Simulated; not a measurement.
All numbers below come from DFT PBE, scalar-relativistic, plane waves, PAW. All cells share a 420 eV cutoff and Γ-centred k meshes spaced at most about 0.3 Å⁻¹ (about 0.25 or finer for metals, 2π included). Spin is collinear in cells that carry moments; the others ran without spin or lost their moments.

Each guess is relaxed in cell and atoms at zero pressure, on a coarse mesh first where it starts far from rest and then on a converged one. The steps can't lower the symmetry of the start, but it can rise. Energies are static (0 K, no zero-point motion).

Two unrelaxed guesses for Be₃Se₂O:

A.

Space group P6/mmm (No. 191). a = 5.528 Å, b = 5.528 Å, c = 3.207 Å, α = 90.00°, β = 90.00°, γ = 120.00°
```csv
atom,site,symmetry,x,y,z
Be,3f,mmm,0.0000,0.5000,0.0000
Se,2d,-6m2,0.3333,0.6667,0.5000
O,1b,6/mmm,0.0000,0.0000,0.5000
```

B.

Space group I4/mmm (No. 139). a = 3.820 Å, b = 3.820 Å, c = 9.685 Å, α = 90.00°, β = 90.00°, γ = 90.00°
```csv
atom,site,symmetry,x,y,z
Be,4d,-4m2,0.0000,0.5000,0.2500
Be,2b,4/mmm,0.5000,0.5000,0.0000
Se,4e,4mm,0.5000,0.5000,0.1907
O,2a,4/mmm,0.0000,0.0000,0.0000
```

Question: Where do they end, and which end is lower?

Answer: B ends lower, by 0.82 eV/atom. A: P6/mmm at 14.1 Å³/atom → P6/mmm at 15.6 Å³/atom; B: I4/mmm at 11.8 Å³/atom → I4/mmm at 13.9 Å³/atom. The shortest distance is 2.32 Å (Be–Se) in the end of A and 2.17 Å (Be–Se) in the end of B. End of A. Conventional cell: a = 5.814 Å, c = 3.199 Å. Be is surrounded by 4 Se at 2.32 Å, 4 Be at 2.91 Å, 2 Be at 3.20 Å and 4 O at 3.32 Å; Se is surrounded by 6 Be at 2.32 Å, 5 Se at 3.20–3.36 Å and 3 O at 3.36 Å; O is surrounded by 2 O at 3.20 Å, 12 Be at 3.32 Å and 6 Se at 3.36 Å (long contacts). End of B. Conventional cell: a = 3.254 Å, c = 15.799 Å. Around Be on a site of symmetry -4m2 lie 4 Se at 2.17 Å and 4 Be at 2.30 Å; Se is surrounded by 4 Be at 2.17 Å and 1 Be at 2.51 Å; around O lie 4 Be at 2.30 Å (long contacts); 1 more site not described.

Ends held by symmetry can be saddle points. Neither end is the lowest form computed: that has space group P1 (No. 1) and lies 0.93 eV/atom below the better end. Another magnetic order may lie lower. Some candidate types were left out of the draw beforehand, so a known form may be missing.
